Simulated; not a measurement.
# Pressure against volume in K₂In₂Ag₃

The cell was found from a structure generator's guess, not taken from experiment.

Computed with DFT PBE, scalar-relativistic, plane waves, PAW. Plane waves to 420 eV, a 6×6×6 mesh through Γ for the 7-atom cell and 0.10 eV Gaussian smearing; no spin polarisation.

```
CELL_PARAMETERS angstrom
5.72876 0.00000 0.00000
-2.86438 4.96125 0.00000
0.00000 0.00000 6.41585
ATOMIC_POSITIONS crystal
K 0.33333 0.66667 0.00000
K 0.66667 0.33333 0.00000
In 0.00000 0.00000 0.26926
In 0.00000 0.00000 0.73074
Ag 0.50000 0.00000 0.50000
Ag 0.00000 0.50000 0.50000
Ag 0.50000 0.50000 0.50000
```

The cell was set to several volumes, with shape and atoms relaxed at each where symmetry leaves them free. Pressure is positive in compression, and energies count from the lowest row. No row has a gap on its mesh.

```csv
row,V (Å³/atom),P (GPa),ΔE (meV/atom)
1,22.924,5.63,47.7
2,23.706,?,?
3,24.487,2.28,10.4
4,25.269,1.05,2.5
5,26.050,0.02,0.0
6,26.832,-0.82,2.0
7,27.613,-1.51,7.8
8,28.655,-2.25,20.1
```

**Question.** Find B = −V·ΔP/ΔV from rows 4 and 6 and from rows 1 and 3, and from the two its slope B′ and its value B0 at zero pressure.

**Answer.** Rows 4 and 6 give −(25.269 + 26.832)/2 × (-0.82 − (1.05))/(26.832 − 25.269) = 31.2 GPa at a mean pressure of 0.12 GPa. Rows 1 and 3 give −(22.924 + 24.487)/2 × (2.28 − (5.63))/(24.487 − 22.924) = 50.8 GPa at a mean pressure of 3.96 GPa. So B′ = (50.8 − 31.2)/(3.96 − (0.12)) = 5.10 and B0 = 31.2 − 5.10 × (0.12) = 30.6 GPa. A third-order Birch–Murnaghan fit to all the energies gives B0 = 30.7 GPa and B′ = 5.5.

**Question.** Estimate the pressure and energy of row 2.

**Answer.** From row 5, V0 = 26.050 × (1 + (0.02)/30.6) = 26.067 Å³/atom. Murnaghan's form P = (B0/B′)·[(V0/V)^B′ − 1] gives (30.6/5.10) × [(26.067/23.706)^5.10 − 1] = 3.74 GPa; the computed pressure is 3.79 GPa, so the estimate is off by -0.05 GPa. The work of compression from row 3, with the mean of the two pressures, gives ΔE = 10.4 + (3.74 + 2.28)/2 × (24.487 − 23.706)/160.2 × 1000 = 25.1 meV/atom (1 eV/Å³ = 160.2 GPa); the computed value is 25.0 meV/atom.

All volumes keep the k mesh of the relaxed cell. A later test with randomly moved atoms came back to the same energy, though modes that don't fit the test's cell weren't probed.

Wall times with 7 atoms in the input, where recorded: PBE cell relaxation (2 runs), 34 s to 1.8 min each; PBE fixed-volume relaxation (7 runs), 63 to 80 s each. They ran on one thread of Arm Neoverse V1. Launch command: `dft run input.yaml --threads 1 --pin off --max-ram 2560MiB --backend cpu --events-out ev --progress --plain --runs-dir out`. This isn't a like-for-like benchmark. The hosts were shared, and the program was a development build.
